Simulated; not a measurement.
input.yaml

```yaml
crystal:
  lattice:
    - [-2.720815397, 3.2781594149, 2.3760118017]
    - [3.2781594149, -2.720815397, 2.3760118017]
    - [5.4645202993, 5.4645202993, -1.3552352121]
  atoms:
    - { symbol: K, position: [0.0368319975, 0.9631680025, 0.0] }
    - { symbol: K, position: [0.7131680025, 0.2868319975, 0.5] }
hamiltonian:
  xc: revpbe
  pseudopotentials:
    kind: paw
    paw:
      K: "pseudopotentials/K.paw"
basis:
  ecutwfc: 420
  fft_grid_basis: typed
kpoints:
  mp_grid: { grid: [12, 12, 7], shift: [0, 0, 0] }
magnetization:
  spin_polarized: false
scf:
  occupations: { method: fermi_dirac, width: 0.1 }
```

Output

```
Engine: dft, x86_64-unknown-linux-gnu
Pseudopotentials: kind: paw
Pseudopotential: K, paw, valence charge 9, recommended cutoff 420 eV (normal) 
Functional definition: revPBE
  parameter kappa = 1.245
  parameter beta = 0.06672455060314922
  exchange = pbe_x(kappa = kappa, mu = beta*pi^2/3)
  correlation = pbe_c(beta = beta)
Crystal: 2 atoms, lattice volume = 160.310 Å³
Basis set: ecut = 420 eV, 3101 PW (Γ)
Bands: 13, of which v1, the nominal top of the filled ones, is band 9 counted from 1 (8 counted from 0)
Symmetry: 4 space group operations
Space group: C2/c (ITA 15), of the structure as read, at distance tolerance 5.4e-5 Å
k-points: 277 of 1008
Non-local potential: K, projectors of the file, l = 0: 3, l = 1: 2, l = 2: 2
PAW form: soft (Blöchl's): semilocal exchange-correlation on the pseudo side does not see the compensation charge
PAW frozen core: K, regenerated for the run's functional, and the local potential with it (the file was generated under x = pbe(κ = 0.804, μ = 0.2195149727645171), c = pbe(β = 0.06672455060314922))
PAW one-centre angular grid: K, 110 points (default); XC on 64 Gauss nodes
Initial density: superposition of atomic densities (neutral atoms: chi_scale 0, normalization atom), corrected by the library's trained network
Initial wavefunctions: pseudopotential atomic-orbital guess
Functional: x = revpbe(κ = 1.245, μ = 0.2195149727645171), c = pbe(β = 0.06672455060314922)
SCF iter   1: F=—  HF=-3081.788259 eV  |F-HF|=—  |Δ(HF+E_count)|=         —  Δρ=1.24e-3  dr2=1.45e-3  ethr=1.77e-3  ⟨swp⟩=6.3  Hψ=24020  notcnv=0
SCF iter   2: F=—  HF=-3081.788102 eV  |F-HF|=—  |Δ(HF+E_count)|=   1.57e-4  Δρ=7.08e-4  dr2=7.04e-4  ethr=8.03e-6  ⟨swp⟩=2.3  Hψ=7287  notcnv=0
SCF iter   3: F=—  HF=-3081.788723 eV  |F-HF|=—  |Δ(HF+E_count)|=   6.21e-4  Δρ=2.13e-4  dr2=1.00e-4  ethr=3.91e-6  ⟨swp⟩=2.3  Hψ=6109  notcnv=0
SCF iter   4: F=—  HF=-3081.788721 eV  |F-HF|=—  |Δ(HF+E_count)|=   2.44e-6  Δρ=9.81e-5  dr2=4.17e-5  ethr=5.56e-7  ⟨swp⟩=1.9  Hψ=5058  notcnv=0
SCF iter   5: F=—  HF=-3081.788731 eV  |F-HF|=—  |Δ(HF+E_count)|=   1.03e-5  Δρ=6.23e-5  dr2=5.34e-6  ethr=2.32e-7  ⟨swp⟩=2.8  Hψ=5807  notcnv=0
SCF iter   6: F=-3081.788731 eV  HF=-3081.788731 eV  |F-HF|=1.45e-7  |Δ(HF+E_count)|=   1.28e-7  Δρ=5.59e-6  dr2=5.45e-8  ethr=5.56e-10  ⟨swp⟩=1.0  Hψ=10854  notcnv=0
SCF 1 converged in 6 iterations: F = -3081.788731 eV  dr2 = 5.45e-8
SCF converged after 6 iterations
Free energy (F): -3081.788731 eV
Harris-Foulkes:  -3081.788731 eV  (|F-HF|=1.45e-7)
Internal energy: -3081.735342 eV  (E = F + TS)
E sigma→0 (E₀):  -3081.762037 eV
Entropy (-TS):   -0.053390 eV (-26.695 meV/atom)
Fermi energy:    1.533448 eV
--- Per-component energies (eV) ---
  E_band       = -291.584249
  E_kinetic    = 504.550986
  E_local      = -1546.950484  (includes V_loc(G=0)·N_el)
  E_nonlocal   = 24.470783
  E_hartree    = 554.805671
  E_xc         = -268.628083
  E_vxc        = -326.428616  (∫ρ·V_xc dr)
  E_paw        = -1568.641509  (= ΣΔE_a)
  E_vpaw       = -56.838453  (= ΣTr[D̂ρ^β])
  E_aug_tail   = -0.000007  (compensation charges beyond the density's cutoff)
  E_ewald      = -781.270508
  E_core_change = -0.072191  (= ΣΔE_core)
  E_smearing   = -0.053390  (= −TS)
  E_closure    = 0.000000  (closes the sum)
  Σ components = -3081.788731   (vs F -3081.788731, Δ=0.00e0)
```

Time and hardware: the run behind this (2 atoms in its input) took 5.4 s (wall time) on 2 threads (processor not recorded). The program was a development build.
